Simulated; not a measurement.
input.yaml

```yaml
crystal:
  lattice:
    - [5.7979248299, 0.0, 0.0]
    - [-2.898962415, 5.0211501919, 0.0]
    - [0.0, 0.0, 3.4242569144]
  atoms:
    - { symbol: Bi, position: [0.0, 1.0, 0.0] }
    - { symbol: Bi, position: [0.3333333333, 0.6666666667, 0.5] }
    - { symbol: Bi, position: [0.6666666667, 0.3333333333, 0.5] }
hamiltonian:
  xc: lda
  pseudopotentials:
    kind: paw
    paw:
      Bi: "pseudopotentials/Bi.paw"
basis:
  ecutwfc: 420
  fft_grid_basis: typed
kpoints:
  mp_grid: { grid: [8, 8, 11], shift: [0, 0, 0] }
magnetization:
  spin_polarized: false
scf:
  occupations: { method: fermi_dirac, width: 0.1 }
  lower_state_search: "off"
output:
  stress: true
```

and its output:

```
Warning: the record states the generating functional pbe (its physics header spells it `PBE`), which answers neither for hamiltonian.xc's functional nor for the lda family's — results may be inconsistent (PPs are generated against a specific XC)
Engine: dft, x86_64-unknown-linux-gnu
Pseudopotentials: kind: paw
Pseudopotential: Bi, paw, valence charge 15, recommended cutoff 420 eV (normal) 
Functional definition: SPW92
  exchange = slater_x
  correlation = pw_c
Crystal: 3 atoms, lattice volume = 99.688 Å³
Basis set: ecut = 420 eV, 1943 PW (Γ)
Bands: 27, of which v1, the nominal top of the filled ones, is band 23 counted from 1 (22 counted from 0)
Symmetry: 24 space group operations
Space group: P6/mmm (ITA 191), of the structure as read, at distance tolerance 4.6e-5 Å
k-points: 60 of 704
Non-local potential: Bi, projectors of the file, l = 0: 2, l = 1: 2, l = 2: 2, l = 3: 2
PAW form: soft (Blöchl's): semilocal exchange-correlation on the pseudo side does not see the compensation charge
PAW frozen core: Bi, regenerated for the run's functional, and the local potential with it (the file was generated under x = pbe(κ = 0.804, μ = 0.2195149727645171), c = pbe(β = 0.06672455060314922))
PAW one-centre angular grid: Bi, 590 points (default); XC on 64 Gauss nodes
Initial density: superposition of atomic densities (neutral atoms: chi_scale 0, normalization atom), corrected by the library's trained network
Initial wavefunctions: pseudopotential atomic-orbital guess
Functional: x = slater, c = lda
SCF iter   1: F=—  HF=-36257.069231 eV  |F-HF|=—  |Δ(HF+E_count)|=         —  Δρ=3.15e-3  dr2=7.53e-3  ethr=1.77e-3  ⟨swp⟩=6.1  Hψ=7294  notcnv=0
SCF iter   2: F=—  HF=-36257.067508 eV  |F-HF|=—  |Δ(HF+E_count)|=   1.72e-3  Δρ=1.83e-3  dr2=2.62e-3  ethr=1.67e-5  ⟨swp⟩=1.6  Hψ=2707  notcnv=0
SCF iter   3: F=—  HF=-36257.066985 eV  |F-HF|=—  |Δ(HF+E_count)|=   5.24e-4  Δρ=3.10e-4  dr2=1.36e-4  ethr=5.81e-6  ⟨swp⟩=2.9  Hψ=3022  notcnv=0
SCF iter   4: F=—  HF=-36257.066951 eV  |F-HF|=—  |Δ(HF+E_count)|=   3.38e-5  Δρ=1.07e-4  dr2=1.37e-5  ethr=3.02e-7  ⟨swp⟩=2.1  Hψ=2819  notcnv=0
SCF iter   5: F=—  HF=-36257.066931 eV  |F-HF|=—  |Δ(HF+E_count)|=   2.01e-5  Δρ=2.76e-5  dr2=6.90e-7  ethr=3.05e-8  ⟨swp⟩=2.3  Hψ=2501  notcnv=0
SCF iter   6: F=-36257.066931 eV  HF=-36257.066931 eV  |F-HF|=2.13e-9  |Δ(HF+E_count)|=   6.47e-8  Δρ=5.52e-6  dr2=4.18e-8  ethr=2.22e-10  ⟨swp⟩=5.0  Hψ=6399  notcnv=0
SCF 1 converged in 6 iterations: F = -36257.066931 eV  dr2 = 4.18e-8
SCF converged after 6 iterations
Free energy (F): -36257.066931 eV
Harris-Foulkes:  -36257.066931 eV  (|F-HF|=2.13e-9)
Internal energy: -36256.984598 eV  (E = F + TS)
E sigma→0 (E₀):  -36257.025764 eV
Entropy (-TS):   -0.082333 eV (-27.444 meV/atom)
Fermi energy:    10.347185 eV
--- Per-component energies (eV) ---
  E_band       = -302.274531
  E_kinetic    = 906.380297
  E_local      = -4372.566522  (includes V_loc(G=0)·N_el)
  E_nonlocal   = 1690.980332
  E_hartree    = 1386.395260
  E_xc         = -450.548541
  E_vxc        = -432.626505  (∫ρ·V_xc dr)
  E_paw        = -31058.221494  (= ΣΔE_a)
  E_vpaw       = -867.229630  (= ΣTr[D̂ρ^β])
  E_aug_tail   = -0.001589  (compensation charges beyond the density's cutoff)
  E_ewald      = -4359.387687
  E_core_change = -0.014654  (= ΣΔE_core)
  E_smearing   = -0.082333  (= −TS)
  E_closure    = -0.000000  (closes the sum)
  Σ components = -36257.066931   (vs F -36257.066931, Δ=0.00e0)
--- Stress (GPa, compression-positive) ---
       -5.603149       0.000000      -0.000000
       -0.000000      -5.603149      -0.000000
       -0.000000      -0.000000      -5.220764
  P = ⅓ Tr σ = -5.4757 GPa (-54.757 kbar)
```

Command:

```sh
dft run input.yaml --threads 2 --pin off --max-ram 5120MiB --backend cpu --events-out ev --progress --plain --runs-dir out
```

On 2 threads of Intel(R) Xeon(R) Platinum 8488C (Sapphire Rapids) (shared host) this took about 2.6 s of wall time and 4.7 s of CPU time.
